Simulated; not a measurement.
An input:

```yaml
crystal:
  lattice:
    - [4.5007809242, 0.0, 0.0]
    - [-2.2503904621, 3.8977906172, 0.0]
    - [0.0, 0.0, 2.6817811049]
  atoms:
    - { symbol: Pt, position: [1.0, 0.0, 1.0] }
    - { symbol: Pt, position: [0.3333333333, 0.6666666667, 0.5] }
    - { symbol: Pt, position: [0.6666666667, 0.3333333333, 0.5] }
hamiltonian:
  xc: r2scan
  pseudopotentials:
    kind: paw
    paw:
      Pt: "pseudopotentials/Pt.paw"
basis:
  ecutwfc: 500
  fft_grid_basis: typed
kpoints:
  mp_grid: { grid: [11, 11, 15], shift: [0, 0, 0] }
magnetization:
  spin_polarized: false
scf:
  occupations: { method: fermi_dirac, width: 0.1 }
```

and its output:

```
Engine: dft, x86_64-unknown-linux-gnu
Pseudopotentials: kind: paw
Pseudopotential: Pt, paw, valence charge 18, recommended cutoff 500 eV (meta_gga) 
Functional definition: r2SCAN
  parameter k0 = 0.174
  parameter k1 = 0.065
  parameter a1 = 4.9479
  exchange = r2scan_x(k0 = k0, k1 = k1, a1 = a1)
  correlation = r2scan_c
Crystal: 3 atoms, lattice volume = 47.047 Å³
Basis set: ecut = 500 eV, 1191 PW (Γ), exchange–correlation on 144×144×80 points (64 copies of the dense FFT grid, shifted against one another)
Bands: 33, of which v1, the nominal top of the filled ones, is band 27 counted from 1 (26 counted from 0)
Symmetry: 24 space group operations
Space group: P6/mmm (ITA 191), of the structure as read, at distance tolerance 3.6e-5 Å
k-points: 128 of 1815
Non-local potential: Pt, projectors of the file, l = 0: 3, l = 1: 2, l = 2: 2, l = 3: 1
PAW form: soft (Blöchl's): semilocal exchange-correlation on the pseudo side does not see the compensation charge
PAW frozen core: Pt, regenerated for the run's functional (the file was generated under x = pbe(κ = 0.804, μ = 0.2195149727645171), c = pbe(β = 0.06672455060314922))
PAW one-centre angular grid: Pt, 590 points (default); XC on 160 Gauss nodes
Initial density: superposition of atomic densities (neutral atoms: chi_scale 0, normalization atom), corrected by the library's trained network
Initial wavefunctions: pseudopotential atomic-orbital guess
Functional: x = r2scan, c = r2scan; τ floored in thin density (d = 2e-4 eV/Å³)
SCF iter   1: F=—  HF=-37609.994520 eV  |F-HF|=—  |Δ(HF+E_count)|=         —  Δρ=1.58e-2  dr2=1.03e-1  dr2_τ=3.90e-2  ethr=1.77e-3  ⟨swp⟩=5.9  Hψ=15888  notcnv=0  defer=8
SCF iter   2: F=—  HF=-37610.003881 eV  |F-HF|=—  |Δ(HF+E_count)|=   9.36e-3  Δρ=7.60e-3  dr2=1.84e-2  dr2_τ=3.96e-3  ethr=1.91e-4  ⟨swp⟩=2.3  Hψ=7339  notcnv=0  defer=53
SCF iter   3: F=—  HF=-37610.022464 eV  |F-HF|=—  |Δ(HF+E_count)|=   1.86e-2  Δρ=1.34e-2  dr2=1.69e-1  dr2_τ=1.36e-2  ethr=3.41e-5  ⟨swp⟩=2.0  Hψ=7107  notcnv=0  defer=53  recentre
SCF iter   4: F=—  HF=-37610.005258 eV  |F-HF|=—  |Δ(HF+E_count)|=   1.72e-2  Δρ=2.56e-3  dr2=3.16e-3  dr2_τ=3.10e-4  ethr=3.41e-5  ⟨swp⟩=2.0  Hψ=6005  notcnv=0  defer=53
SCF iter   5: F=—  HF=-37610.005643 eV  |F-HF|=—  |Δ(HF+E_count)|=   3.85e-4  Δρ=5.07e-4  dr2=7.09e-5  dr2_τ=1.19e-5  ethr=5.86e-6  ⟨swp⟩=1.7  Hψ=5964  notcnv=0  defer=58
SCF iter   6: F=—  HF=-37610.005668 eV  |F-HF|=—  |Δ(HF+E_count)|=   2.43e-5  Δρ=1.07e-4  dr2=1.60e-6  dr2_τ=3.47e-7  ethr=1.31e-7  ⟨swp⟩=2.0  Hψ=6768  notcnv=0  defer=58
SCF iter   7: F=—  HF=-37610.005670 eV  |F-HF|=—  |Δ(HF+E_count)|=   2.12e-6  Δρ=3.10e-5  dr2=3.11e-7  dr2_τ=1.24e-7  ethr=2.97e-9  ⟨swp⟩=2.0  Hψ=7314  notcnv=0  defer=58
SCF iter   8: F=-37610.005670 eV  HF=-37610.005670 eV  |F-HF|=1.21e-8  |Δ(HF+E_count)|=   1.24e-7  Δρ=8.29e-6  dr2=2.80e-8  dr2_τ=4.12e-9  ethr=1.85e-10  ⟨swp⟩=2.5  Hψ=8437  notcnv=0
SCF 1 converged in 8 iterations: F = -37610.005670 eV  dr2 = 2.80e-8
SCF converged after 8 iterations
Free energy (F): -37610.005670 eV
Harris-Foulkes:  -37610.005670 eV  (|F-HF|=1.21e-8)
Internal energy: -37609.850274 eV  (E = F + TS)
E sigma→0 (E₀):  -37609.927972 eV
Entropy (-TS):   -0.155396 eV (-51.799 meV/atom)
Fermi energy:    21.879280 eV
--- Per-component energies (eV) ---
  E_band       = -494.674766
  E_kinetic    = 1913.737980
  E_local      = -4579.252314  (includes V_loc(G=0)·N_el)
  E_nonlocal   = 606.872224
  E_hartree    = 1702.562895
  E_xc         = -750.061473
  E_vxc        = -1012.042306  (∫ρ·V_xc dr)
  E_paw        = -28440.069481  (= ΣΔE_a)
  E_vpaw       = -893.758000  (= ΣTr[D̂ρ^β])
  E_aug_tail   = 0.000409  (compensation charges beyond the density's cutoff)
  E_vtau       = 64.630988  (kinetic-family band-sum trace: ∫τ·v_τ [+ j·A + Jᵃ·Aᵃ] dr)
  E_ewald      = -8062.946031
  E_core_change = -0.694483  (= ΣΔE_core)
  E_smearing   = -0.155396  (= −TS)
  E_closure    = 0.000000  (closes the sum)
  Σ components = -37610.005670   (vs F -37610.005670, Δ=0.00e0)
```

Launched by

```sh
dft run input.yaml --threads 1 --pin off --max-ram 3584MiB --backend cpu --events-out ev --progress --plain --runs-dir out
```

On 1 thread of Intel(R) Xeon(R) Platinum 8259CL CPU @ 2.50GHz (Skylake/Cascade Lake) (shared host) this took about 28 s of wall time and 28 s of CPU time.
